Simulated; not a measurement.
The elements of this relaxed trial crystal are hidden behind letters.

```
lattice vectors (Å)
   5.4685    0.0000    0.0000
  -2.7343    4.7359    0.0000
   0.0000    0.0000    5.1032
fractional positions
X 0.6688 0.0000 0.9973
X 0.3312 0.3312 0.9973
X 0.0000 0.6688 0.9973
X 0.0000 0.0000 0.4986
Z 0.6667 0.3333 0.4985
Z 0.3333 0.6667 0.4985
Q 0.6755 0.0000 0.3716
Q 0.3245 0.3245 0.3716
Q 0.0000 0.6755 0.3716
Q 0.0000 0.0000 0.8739
Q 0.6667 0.3333 0.8870
Q 0.3333 0.6667 0.8870
```

Computed with DFT PBE, scalar-relativistic, plane waves, PAW. Settings of the last relaxation (12-atom cell): 420 eV, 6×6×6 k points, Gaussian smearing of 0.02 eV, no spin polarisation.

| Item | Value |
| --- | --- |
| Space group | P31m (No. 157) |
| Conventional cell | a = 5.469 Å, c = 5.103 Å |
| Volume per atom | 11.01 Å³ |
| Density | 4.16 g/cm³ |
| Formation energy | −1.054 eV/atom |
| Gap on the 6×6×6 mesh of the 12-atom cell | 3.20 eV |

Energies are uncorrected and count from the elements' standard states at the same level.

Question: X is a p-block element of period 3, Z is a p-block element of period 4 and Q is a p-block element of period 2. Which elements are they?

Answer: X = Al, Z = Ga, Q = N, so the formula is Al2GaN3. Density times volume gives a mean mass of 4.16 × 11.01/1.6605 = 27.6 u per atom, and this set has 27.6 u. Al on a site of symmetry m is surrounded by 4 N at 1.91–1.92 Å; Ga has 4 N at 1.96–1.98 Å; N on a site of symmetry m is surrounded by 2 Al at 1.89–1.91 Å and 2 Ga at 1.96 Å; 3 more sites not described. Other sets within the hints have nearly the same mass, so mass alone doesn't settle it; this one was computed.

Kohn–Sham gaps at this level usually fall short of measured ones. Symmetry constrained the relaxation, so the result can be a saddle point.

Wall time of the runs with 12 atoms in the input, where recorded: PBE single point, 7.3 s; PBE cell relaxation (3 runs), 33 to 70 s each. They ran on one thread of Arm Neoverse V1. Launch command: `dft run input.yaml --threads 1 --pin off --max-ram 2560MiB --backend cpu --events-out ev --progress --plain --runs-dir out`. Each time covers all that its run computed. The hosts were shared with other jobs. The program was a development build.
